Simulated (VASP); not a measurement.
# Sc (an interface model) in VASP: notebook

The runs below take Sc (an interface model) through relaxation of cell and atoms, single point, with LDA.

All numbers are computed with VASP 6.6.1; they aren't measurements. Logs are shortened: lines on timing, memory, paths and dates and some standing lists are left out, and cuts for length are marked.

**1. The crystal as given**

The cell holds a interface, 8 atoms: a = 3.222 Å, b = 3.222 Å, c = 20.061 Å, α = 90.00°, β = 90.00°, γ = 120.00°.

The cell was built by a generator and needn't be a form met in nature.

**2. Relaxation of cell and atoms, LDA**

File INCAR:

```
PREC = Accurate
ENCUT = 520
EDIFF = 1E-7
ISMEAR = 1
SIGMA = 0.1
LREAL = False
LASPH = True
NELM = 120
ALGO = Normal
ISIF = 3
LWAVE = False
LCHARG = False
GGA = CA
IBRION = 2
NSW = 90
EDIFFG = -0.01
LATTICE_CONSTRAINTS = .FALSE. .FALSE. .TRUE.
KPAR = 2
```

File KPOINTS:

```
Automatic mesh
0
Gamma
  17 17 4
```

File POSCAR:

```
Sc
1.0
    3.2219523100      0.0000000000      0.0000000000
   -1.6109761500      2.7902925800      0.0000000000
    0.0000000000      0.0000000000     20.0608406800
Sc
8
Direct
    0.0000000000      0.0000000000      0.0000000000
    0.3333330000      0.6666670000      0.1250000000
    0.0000000000      0.0000000000      0.2500000000
    0.3333330000      0.6666670000      0.3750000000
    0.6666670000      0.3333330000      0.5000000000
    0.3333330000      0.6666670000      0.6250000000
    0.6666670000      0.3333330000      0.7500000000
    0.3333330000      0.6666670000      0.8750000000
```

Potentials or basis: VASP PAW LDA potentials, release 64 (Sc_sv).

Launch:

```console
> cat potpaw_LDA.64/Sc_sv/POTCAR > POTCAR
> mpirun -np 2 vasp_std > vasp.out
```

OUTCAR:

```text
PREC = Accurate
   ENCUT = 520
   EDIFF = 1E-7
   ISMEAR = 1
   LREAL = False
   LASPH = True
   NELM = 120
   ISIF = 3
   GGA = CA
   IBRION = 2
   NSW = 90
   EDIFFG = -0.01

 ion  position               nearest neighbor table
   1  0.000  0.000  0.000-   2 3.12   8 3.12   2 3.12   8 3.12   2 3.12   8 3.12
   2  0.333  0.667  0.125-   1 3.12   3 3.12   1 3.12   3 3.12   1 3.12   3 3.12
   3  0.000  0.000  0.250-   2 3.12   4 3.12   2 3.12   4 3.12   2 3.12   4 3.12
   4  0.333  0.667  0.375-   3 3.12   5 3.12   5 3.12   3 3.12   3 3.12   5 3.12
   5  0.667  0.333  0.500-   4 3.12   6 3.12   4 3.12   6 3.12   4 3.12   6 3.12
   6  0.333  0.667  0.625-   5 3.12   7 3.12   5 3.12   7 3.12   5 3.12   7 3.12
   7  0.667  0.333  0.750-   6 3.12   8 3.12   6 3.12   8 3.12   6 3.12   8 3.12
   8  0.333  0.667  0.875-   1 3.12   7 3.12   7 3.12   1 3.12   1 3.12   7 3.12

  LATTYP: Found a hexagonal cell.
 ALAT       =     3.2219523100
 C/A-ratio  =     6.2262996934

  Lattice vectors:

 A1 = (   3.2219523100,   0.0000000000,   0.0000000000)
 A2 = (  -1.6109761500,   2.7902925800,   0.0000000000)
 A3 = (   0.0000000000,   0.0000000000,  20.0608406800)

Analysis of symmetry for initial positions (statically):
=====================================================================
 Subroutine PRICEL returns:
 Original cell was already a primitive cell.

 Routine SETGRP: Setting up the symmetry group for a
 hexagonal supercell.

 Subroutine GETGRP returns: Found 24 space group operations
 (whereof  6 operations were pure point group operations)
 out of a pool of 24 trial point group operations.

The static configuration has the point symmetry C_3v.
 The point group associated with its full space group is D_6h.

Analysis of symmetry for dynamics (positions and initial velocities):
=====================================================================
 Subroutine PRICEL returns:
 Original cell was already a primitive cell.

 Routine SETGRP: Setting up the symmetry group for a
 hexagonal supercell.

 Subroutine GETGRP returns: Found 24 space group operations
 (whereof  6 operations were pure point group operations)
 out of a pool of 24 trial point group operations.

The dynamic configuration has the point symmetry C_3v.
 The point group associated with its full space group is D_6h.

 Subroutine INISYM returns: Found 24 space group operations
 (whereof  6 operations are pure point group operations),
 and found     1 'primitive' translations

----------------------------------------------------------------------------------------

                                     Primitive cell

  volume of cell :     180.3508

  direct lattice vectors                    reciprocal lattice vectors
     3.221952310  0.000000000  0.000000000     0.310370826  0.179192678  0.000000000
    -1.610976150  2.790292580  0.000000000     0.000000000  0.358385356  0.000000000
     0.000000000  0.000000000 20.060840680     0.000000000  0.000000000  0.049848360

  length of vectors
     3.221952310  3.221952333 20.060840680     0.358385359  0.358385356  0.049848360

  position of ions in fractional coordinates (direct lattice)
     0.000000000  0.000000000  0.000000000
     0.333333000  0.666667000  0.125000000
     0.000000000  0.000000000  0.250000000
     0.333333000  0.666667000  0.375000000
     0.666667000  0.333333000  0.500000000
     0.333333000  0.666667000  0.625000000
     0.666667000  0.333333000  0.750000000
     0.333333000  0.666667000  0.875000000

  ion indices of the primitive-cell ions
   primitive index   ion index
                 1           1
                 2           2
                 3           3
                 4           4
                 5           5
                 6           6
                 7           7
                 8           8

----------------------------------------------------------------------------------------

 KPOINTS: Automatic mesh

Automatic generation of k-mesh.
 Grid dimensions read from file:
 generate k-points for:   17   17    4

 Generating k-lattice:

  Cartesian coordinates                     Fractional coordinates (reciprocal lattice)
     0.018257107  0.010540746  0.000000000     0.058823529  0.000000000  0.000000000
     0.000000000  0.021081492  0.000000000     0.000000000  0.058823529  0.000000000
     0.000000000  0.000000000  0.012462090     0.000000000  0.000000000  0.250000000

  Length of vectors
     0.021081492  0.021081492  0.012462090

  Shift w.r.t. Gamma in fractional coordinates (k-lattice)
     0.000000000  0.000000000  0.000000000

 Subroutine IBZKPT returns following result:
 ===========================================

 Found     99 irreducible k-points:

 Following reciprocal coordinates:
            Coordinates               Weight
  0.000000  0.000000  0.000000      1.000000
  0.058824  0.000000  0.000000      6.000000
  0.117647  0.000000  0.000000      6.000000
  0.176471 -0.000000  0.000000      6.000000
  0.235294  0.000000  0.000000      6.000000
  0.294118  0.000000  0.000000      6.000000
[... 16 lines left out ...]
  0.411765  0.117647  0.000000     12.000000
  0.176471  0.176471  0.000000      6.000000
 [... further k-points ...]
   k-points           NKPTS =     99   k-points in BZ     NKDIM =     99   number of bands    NBANDS=     52
   number of dos      NEDOS =    301   number of ions     NIONS =      8
   total plane-waves  NPLWV =  86400
   dimension x,y,z NGX =    24 NGY =   24 NGZ =  150
   dimension x,y,z NGXF=    48 NGYF=   48 NGZF=  300
   ions per type =               8
   NGX,Y,Z   is equivalent  to a cutoff of  12.38, 12.38, 12.43 a.u.
   NGXF,Y,Z  is equivalent  to a cutoff of  24.77, 24.77, 24.86 a.u.
 SYSTEM =  unknown system
   PREC   = accura    normal or accurate (medium, high low for compatibility)
   ISTART =      0    job   : 0-new  1-cont  2-samecut
   ICHARG =      2    charge: 1-file 2-atom 10-const
   ISPIN  =      1    spin polarized calculation?
   LNONCOLLINEAR =      F non collinear calculations
   LSORBIT =      F    spin-orbit coupling
   LASPH  =      T    aspherical Exc in radial PAW
   ENCUT  =  520.0 eV  38.22 Ry    6.18 a.u.   5.99  5.99 37.30*2*pi/ulx,y,z
   NELM   =    120;   NELMIN=  2; NELMDL= -5     # of ELM steps
   EDIFF  = 0.1E-06   stopping-criterion for ELM
   LREAL  =      F    real-space projection
   EDIFFG = -.1E-01   stopping-criterion for IOM
   NSW    =     90    number of steps for IOM
   IBRION =      2    ionic relax: 0-MD 1-quasi-New 2-CG
   NFREE  =      1    steps in history (QN), initial steepest desc. (CG)
   ISIF   =      3    stress and relaxation
   ISYM   =      2    0-nonsym 1-usesym 2-fastsym
   POTIM  = 0.5000    time-step for ionic-motion
   TEBEG  =    0.0;   TEEND  =   0.0 temperature during run
   PSTRESS=    0.0 pullay stress
   NELECT =      88.0000    total number of electrons
   NUPDOWN=      -1.0000    fix difference up-down
   EMIN   =  10.00;   EMAX   =-10.00  energy-range for DOS
   EFERMI =   0.00;   METHOD = LEGACY
   ISMEAR =     1;   SIGMA  =   0.10  broadening in eV -4-tet -1-fermi 0-gaus
   EFERMI_NEDOS =   21; number of points for ismear=-14 and -15
   IALGO  =     38    algorithm
   IMIX   =      4    mixing-type and parameters
     AMIX     =   0.40;   BMIX     =  1.00
     AMIX_MAG =   1.60;   BMIX_MAG =  1.00
  volume/ion in A,a.u.               =      22.54       152.13
  Fermi-wavevector in a.u.,A,eV,Ry     =   1.288832  2.435540 22.600482  1.661089
  Thomas-Fermi vector in A             =   2.420762
   LORBIT       =      0    0 simple, 1 ext, 2 COOP (PROOUT), +10 PAW based schemes
   GGA     = CA    functional components
   LHFCALC =     F    Hartree Fock is set to
   AEXX    =    0.0000 exact exchange contribution
   IVDW    =     0    specifies the selected vdW correction
   LEPSILON=     F    determine dielectric tensor
   LRPA    =     F    only Hartree local field effects (RPA)
 conjugate gradient relaxation of ions
 non-spin polarized calculation
 Methfessel and Paxton  Order N= 1 SIGMA  =   0.10
  energy-cutoff  :      520.00
  volume of cell :      180.35
 maximum number of plane-waves:      4916
 NGX is ok and might be reduce to    24
   NGX = 11   NGY = 11   NGZ = 75

--------------------------------------- Ionic step        1  -------------------------------------------

 number of electron      87.9999980 magnetization

 Free energy of the ion-electron system (eV)
  ---------------------------------------------------
  ext. energy  EPLUGINS =         0.00000000
  ---------------------------------------------------
  free energy    TOTEN  =       -53.71823807 eV

  energy without entropy =      -53.71891866  energy(sigma->0) =      -53.71846493

------------------------ aborting loop because EDIFF is reached ----------------------------------------

  FORCE on cell =-STRESS in cart. coord.  units (eV):
  Direction    XX          YY          ZZ          XY          YZ          ZX
  --------------------------------------------------------------------------------------
  -------------------------------------------------------------------------------------
  Total       -0.4814656     -0.4814656      0.1501560     -0.0000000      0.0000000     -0.0000000
  in kB       -4.2771830     -4.2771831      1.3339368     -0.0000000      0.0000000     -0.0000000
  external PRESSURE =      -2.4068098 kB  Pullay stress =       0.0000000 kB
[... 111 lines left out ...]
  energy  without entropy=      -53.7218022285  energy(sigma->0) =      -53.72112229

--------------------------------------- Ionic step        4  -------------------------------------------

 number of electron      87.9999977 magnetization

 Free energy of the ion-electron system (eV)
  ---------------------------------------------------
  ext. energy  EPLUGINS =         0.00000000
  ---------------------------------------------------
  free energy    TOTEN  =       -53.72106709 eV

  energy without entropy =      -53.72210871  energy(sigma->0) =      -53.72141429

 E-fermi :   4.0115     XC(G=0): -10.5086

 val. band max:        4.0090214270   @ k =   0.2941   0.1176   0.2500
 cond. band min:       4.0130937398   @ k =   0.4118   0.1176   0.2500
 fundamental gap:      0.0040723128
 Fermi energy:         4.0114741365

 k-point     1 :       0.0000    0.0000    0.0000
  band No.  band energies     occupation
      1     -44.6040      2.00000
      2     -44.5979      2.00000
      3     -44.5707      2.00000
      4     -44.5477      2.00000
      5     -44.5415      2.00000
      6     -44.5208      2.00000
[... 1309 lines left out ...]
     51       5.1975     -0.00000
     52       5.2561     -0.00000

 [... further k-points ...]

------------------------ aborting loop because EDIFF is reached ----------------------------------------

  FORCE on cell =-STRESS in cart. coord.  units (eV):
  Direction    XX          YY          ZZ          XY          YZ          ZX
  --------------------------------------------------------------------------------------
  -------------------------------------------------------------------------------------
  Total       -0.5246203     -0.5246203     -0.0144675     -0.0000000     -0.0000000      0.0000000
  in kB       -4.6538048     -4.6538049     -0.1283381     -0.0000000     -0.0000000      0.0000000
  external PRESSURE =      -3.1453159 kB  Pullay stress =       0.0000000 kB
[... 23 lines left out ...]
  FREE ENERGIE OF THE ION-ELECTRON SYSTEM (eV)
  ---------------------------------------------------
  free  energy   TOTEN  =       -53.7210670856 eV

  energy  without entropy=      -53.7221087091  energy(sigma->0) =      -53.72141429

 reached required accuracy - stopping structural energy minimisation
```

Wall time 23 min (2 MPI ranks of Intel Xeon Platinum 8259CL at 2.50GHz (Skylake/Cascade Lake), shared host); peak memory 0.67 GiB.

Results:

```
Free energy                            : -53.7211 eV
Relaxed volume                         : 22.58 Å³/atom
Relaxed cell                           : a = 3.222 Å, b = 3.222 Å, c = 20.090 Å, α = 90.00°, β = 90.00°, γ = 120.00°
Space group after relaxing (to 0.05 Å) : P6_3/mmc (No. 194)
Energy gained by relaxing              : 0.4 meV/atom
Ionic steps                            : 4
Pressure after relaxing                : -0.3 GPa
Band gap on the k mesh                 : none (metal or under the smearing width)
```

Forces on the atoms (eV/Å):
```
Sc   0.000  0.000  0.003
Sc   0.000  0.000  0.000
Sc   0.000  0.000 -0.003
Sc   0.000  0.000  0.000
Sc   0.000  0.000  0.003
Sc   0.000  0.000  0.000
Sc   0.000  0.000 -0.003
Sc   0.000  0.000  0.000
```

Step by step:
```
step  energy change (eV)  largest force (eV/Å)  pressure (GPa)  volume (Å³)
   1              0.0000                0.0819           -0.24       180.35
   2             -0.0012                0.0623           -0.29       180.51
   3             -0.0025                0.0141           -0.42       180.92
   4             -0.0028                0.0026           -0.31       180.61
```

Final structure:
```
Sc
1.0
     3.22195    0.00000    0.00000
    -1.61098    2.79029    0.00000
     0.00000    0.00000   20.08994
Sc
8
Direct
  0.00000 0.00000 0.00081
  0.33333 0.66667 0.12500
  0.00000 0.00000 0.24919
  0.33333 0.66667 0.37500
  0.66667 0.33333 0.50081
  0.33333 0.66667 0.62500
  0.66667 0.33333 0.74919
  0.33333 0.66667 0.87500
```

**3. Single point, LDA**

File INCAR:

```
PREC     = Accurate       # precision mode
ENCUT    = 520            # plane-wave cutoff, eV
EDIFF    = 1E-7           # SCF threshold, eV
ISMEAR   = 1              # smearing method
SIGMA    = 0.1            # smearing width, eV
LREAL    = False          # projectors in reciprocal space
LASPH    = True           # aspherical terms in the spheres
NELM     = 100            # most SCF steps
ALGO     = Normal         # electronic algorithm
ISIF     = 2              # what is computed and relaxed
LWAVE    = False          # write WAVECAR
LCHARG   = False          # write CHGCAR
GGA      = CA             # functional
KPAR     = 2
```

KPOINTS is that of step 2.

File POSCAR:

```
Sc                                      
1.0
    3.2219523100      0.0000000000      0.0000000000
   -1.6109761500      2.7902925800      0.0000000000
    0.0000000000      0.0000000000     20.0899397928
  Sc            
     8
Direct
     0.0000000000000000    0.0000000000000000    0.0008096677185857
     0.3333330000000032    0.6666669999999968    0.1250000000000000
     0.0000000000000000    0.0000000000000000    0.2491903322814143
     0.3333330000000032    0.6666669999999968    0.3750000000000000
     0.6666669999999968    0.3333330000000032    0.5008096677185857
     0.3333330000000032    0.6666669999999968    0.6250000000000000
     0.6666669999999968    0.3333330000000032    0.7491903322814143
     0.3333330000000032    0.6666669999999968    0.8750000000000000
```

Potentials or basis: VASP PAW LDA potentials, release 64 (Sc_sv).

Launch:

```console
> cat potpaw_LDA.64/Sc_sv/POTCAR > POTCAR
> mpirun -np 2 vasp_std > vasp.out
```

Wall time 8.4 min (2 MPI ranks of Intel Xeon Platinum 8259CL at 2.50GHz (Skylake/Cascade Lake), shared host); peak memory 0.66 GiB.

The run converged. Its results:

```yaml
Free_energy: -53.7212 eV
Pressure: -0.3 GPa
Band_gap_on_the_k_mesh: none (metal or under the smearing width)
```

Forces on the atoms (eV/Å):
```
Sc   0.000  0.000  0.003
Sc   0.000  0.000  0.000
Sc   0.000  0.000 -0.003
Sc   0.000  0.000  0.000
Sc   0.000  0.000  0.003
Sc   0.000  0.000  0.000
Sc   0.000  0.000 -0.003
Sc   0.000  0.000  0.000
```

Stress tensor (GPa, compression positive):
```
-0.46  0.00  0.00
 0.00 -0.46  0.00
 0.00  0.00 -0.01
```

Levels at points of the mesh, in eV from the Fermi level:
| k point | band 42 | band 43 | band 44 | band 45 | band 46 | band 47 |
| --- | --- | --- | --- | --- | --- | --- |
| (0.00, 0.00, 0.00) | 0.73 | 0.86 | 0.99 | 1.00 | 1.44 | 1.44 |
| (0.00, 0.00, 0.50) | 0.70 | 0.83 | 0.83 | 1.30 | 1.30 | 1.48 |
